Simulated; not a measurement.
A crystal relaxed with r2SCAN has space group P3m1 (No. 156) and a = 4.154 Å, c = 6.882 Å.

```csv
atom,site,x,y,z
Zn,1b,0.3333,0.6667,0.9989
Xx,1c,0.6667,0.3333,0.5059
Se,1b,0.3333,0.6667,0.3549
Se,1c,0.6667,0.3333,0.8903
```

With r2SCAN the gap is 1.24 eV and direct, at Γ. With HSE06 the gap is 1.72 eV and direct, at Γ. PBE gives a direct gap of 0.72 eV at Γ. Meshes: r2SCAN 12×12×4, HSE06 6×6×4, PBE 12×12×4.

Question: Which element is Xx?
A. Cd
B. Mg
C. Hg

Answer: A. Xx is Cd: ZnCdSe₂, ordered on the wurtzite lattice (P3m1) with 4 atoms a cell. Zn is surrounded by 4 Se at 2.45–2.51 Å; Cd is surrounded by 4 Se at 2.61–2.65 Å; Se is surrounded by 1 Zn at 2.45 Å and 3 Cd at 2.61 Å; Se is surrounded by 3 Zn at 2.51 Å and 1 Cd at 2.65 Å.

Note: simulated data, non-magnetic, for a generated structure that need not be the stable one.

The runs are scalar-relativistic, without spin-orbit coupling.

The meshes of the hybrids are coarse, so their gaps aren't converged to the digits shown.

Run times: 6 timed runs behind this (inputs of 4 atoms) needed 41 s to 7.8 min of wall time each (median 82 s), on 2 threads of Arm Neoverse N1. The hosts were shared with other jobs. The program was a development build.
